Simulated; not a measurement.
Structure: SiSnHF as a chair-type functionalised monolayer, at its r2SCAN minimum. In-plane lattice: a = 4.353 Å, b = 4.353 Å, γ = 120.0°; thickness between the outer nuclei 4.09 Å. Si has 1 H at 1.50 Å and 3 Sn at 2.60 Å; Sn has 1 F at 1.92 Å and 3 Si at 2.60 Å; H has 1 Si at 1.50 Å and 6 H at 4.35 Å; F has 1 Sn at 1.92 Å.

```xyz
4
Lattice="4.3533 0.0000 0.0000 -2.1766 3.7700 0.0000 0.0000 0.0000 31.8055" Properties=species:S:1:pos:R:3 pbc="T T F"
Si    0.0000    2.5134   10.3448
Sn    2.1766    1.2567    9.6720
H     0.0000    2.5134   11.8429
F     2.1766    1.2567    7.7551
```
The sheet repeats along a and b alone.

The questions ask for values computed with an electronic-structure code on this geometry. All values are calculated for a non-magnetic cell, which may be hypothetical.

Given (12×12×1 mesh): LDA gives a direct gap of 0.83 eV at Γ.

(1) Estimate the gap with PBE on 12×12×1.

(2) What does HSE06+SOC give for the gap (6×6×1 mesh)?

(3) What does LC-ωPBE give for the gap (6×6×1 mesh)?

(4) Roughly how does the cost of the Hartree-Fock run (6×6×1) compare with r2SCAN's (12×12×1)?

(5) What do these levels agree on?

Answers

(1) PBE gives a direct gap of 0.95 eV at Γ. The gap differs by +0.12 eV from LDA's.

(2) The HSE06+SOC gap is direct at Γ: 1.52 eV. Spin-orbit coupling itself accounts for -0.10 eV. The gap differs by +0.69 eV from LDA's.

(3) The LC-ωPBE gap is direct at Γ: 5.97 eV. The gap differs by +5.14 eV from LDA's.

(4) About 20 times as much (21 core-minutes against 60 core-seconds, on 4 threads of Arm Neoverse V2, with other jobs on the host).

(5) r2SCAN covers 39 % of the step from PBE to HSE06, while HSE06 needs about 12 times r2SCAN's rough cost (on a coarser mesh). Spin-orbit coupling moves the least or the direct gap by up to 0.10 eV, so it is at the margin where a tenth of an eV counts. All these functionals give a gap of the same kind, direct.

Only the levels marked +SOC include spin-orbit coupling.

The meshes of the hybrids are coarse, so their gaps aren't converged to the digits shown.

For some runs the program warns that the potential is rough where the density is thin, which bears on empty states near the vacuum.
